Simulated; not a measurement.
MgZn4O: a first pass over candidate cells

The calculation used DFT PBE, scalar-relativistic, plane waves, PAW. Each cell gets a short relaxation within its symmetry: 420 eV, a coarse mesh through Γ, smearing of 0.2 eV, at most 16 steps to 0.08 eV/Å and 0.8 GPa. No spin polarisation. Energies are free energies per atom, good to about 0.1 eV/atom between metallic cells, end volumes are rough, and groups of ends are read at 0.1 Å.

The candidates are structure types from databases with the species swapped, cells proposed by chemical analogy and random cells on Wyckoff sites, with guessed sizes.

```
 #                     made from                           sites  V start (Å³/atom)
 1    proposed by analogy (I4/m)              Mg 2a; Zn 8h; O 2b               13.4
 2          MgCu4Sn cell (F-43m)             Mg 4d; Zn 16e; O 4a               12.8
 3          TiB4Mo cell (P6/mmm)              Mg 1a; Zn 4h; O 1b               11.6
 4           random sites (Amm2)              Mg 2a; Zn 8f; O 2b               16.8
 5           random sites (P4mm)              Mg 1a; Zn 4d; O 1b               14.8
 6            TmBeCu4 cell (R3m)          Mg 3a; Zn 9b, 3a; O 3a               13.6
 7           random sites (P3m1)          Mg 1a; Zn 3d, 1c; O 1b               16.0
 8           AgClO4 cell (I-42m)              Mg 2b; Zn 8i; O 2a               13.5
 9  proposed by analogy (P6/mmm)      Mg 1b, 1a; Zn 6i, 2c; O 2d               13.4
10    proposed by analogy (P3m1)  Mg 1b; Zn 1c, 1b, 1a, 1a; O 1a               13.4
11          random sites (F-43m)             Mg 4b; Zn 16e; O 4d               17.2
12          HoCu4Ni cell (P-6m2)          Mg 1a; Zn 1e, 3k; O 1c               13.8
13            LiFeF4 cell (Cmmm)          Mg 2b; Zn 4g, 4j; O 2d               13.1
14         random sites (I4/mmm)              Mg 2b; Zn 8g; O 2a               16.6
15  proposed by analogy (I4/mmm)          Mg 2a; Zn 4e, 4e; O 2b               13.4
16          random sites (I-4m2)      Mg 2b; Zn 2c, 4f, 2d; O 2a               16.4
17           random sites (C2/m)      Mg 2c; Zn 2a, 4g, 2b; O 2d               16.7
18           random sites (P6mm)          Mg 1a; Zn 3c, 1a; O 1a               14.6
19           random sites (Amm2)          Mg 2a; Zn 4e, 4d; O 2a               16.5
20          TmAlNi4 cell (P-6m2)          Mg 1a; Zn 1c, 3k; O 1e               14.9
21            TaAlO4 cell (Cmmm)          Mg 2c; Zn 4g, 4j; O 2a               13.1
22  proposed by analogy (P4/nmm)  Mg 2c; Zn 2c, 2c, 2c, 2c; O 2c               13.4
23           DySiNi4 cell (Cmmm)          Mg 2a; Zn 4i, 4f; O 2c               13.8
24          random sites (P-3m1)          Mg 1b; Zn 2d, 2c; O 1a               16.6
25           random sites (Cmmm)              Mg 2c; Zn 8n; O 2b               13.8
26          TmCdCu4 cell (F-43m)             Mg 4a; Zn 16e; O 4c               12.7
27          LuInCo4 cell (F-43m)             Mg 4c; Zn 16e; O 4a               13.4
```

**Question.** What does the screen give?

**Answer.** The lowest end has space group P4/nmm (No. 129) and 13.9 Å³/atom; only candidate 22 reaches it. The lowest start before relaxing, candidate 22, is that one. 1 other end lies within 0.1 eV/atom of it, so the top isn't resolved yet.

```tsv
#	E start (eV/atom)	E end (eV/atom)	end group	V end (Å³/atom)	finished	same end as
22	0.05	0.00	P4/nmm	13.9	yes	-
15	0.17	0.10	I4/mmm	14.7	yes	-
10	0.38	0.22	P3m1	14.7	yes	-
1	0.48	0.34	I4/m	15.0	yes	-
19	1.44	0.37	Amm2	17.4	yes	-
8	3.61	0.54	I-42m	17.2	yes	-
9	0.67	0.56	P6/mmm	15.4	yes	-
5	2.10	0.59	P4/mmm	20.9	yes	-
6	0.66	0.60	R3m	14.3	yes	-
4	1.19	0.62	Amm2	17.7	stopped early	-
25	2.33	0.68	Cmmm	19.5	stopped early	-
23	0.74	0.69	Cmmm	15.1	yes	-
13	1.73	0.71	Cmmm	19.2	yes	-
21	1.69	0.71	Cmmm	19.3	yes	13
12	0.83	0.73	P-6m2	15.7	yes	-
18	3.33	0.73	P6mm	23.1	yes	-
24	2.92	0.73	P-3m1	21.5	yes	-
11	1.37	0.75	F-43m	21.7	yes	-
17	1.32	0.79	Fmmm	19.8	yes	-
3	2.36	0.80	P6/mmm	15.4	stopped early	-
7	2.63	0.82	P-6m2	17.6	yes	-
26	1.10	0.92	F-43m	15.7	yes	-
2	1.08	0.92	F-43m	15.7	yes	26
27	1.02	0.92	F-43m	15.6	yes	26
14	3.32	0.96	I4/mmm	17.5	yes	-
20	1.19	1.00	P-6m2	16.9	yes	-
16	4.75	1.12	I4/mmm	20.0	yes	-
```

Energies count from the lowest end; groups are read at 0.1 Å. Cells stopped early, at the step cap or the time limit, are upper bounds. Ends are matched loosely, so a merged end can be a slightly distorted copy, and ends listed apart can be strained forms of one structure.

The runs shown took about 52 CPU minutes on Intel(R) Xeon(R) Processor @ 2.50GHz (Skylake/Cascade Lake), a shared host. Some candidate types were left out of the draw beforehand, so a known form may be missing.
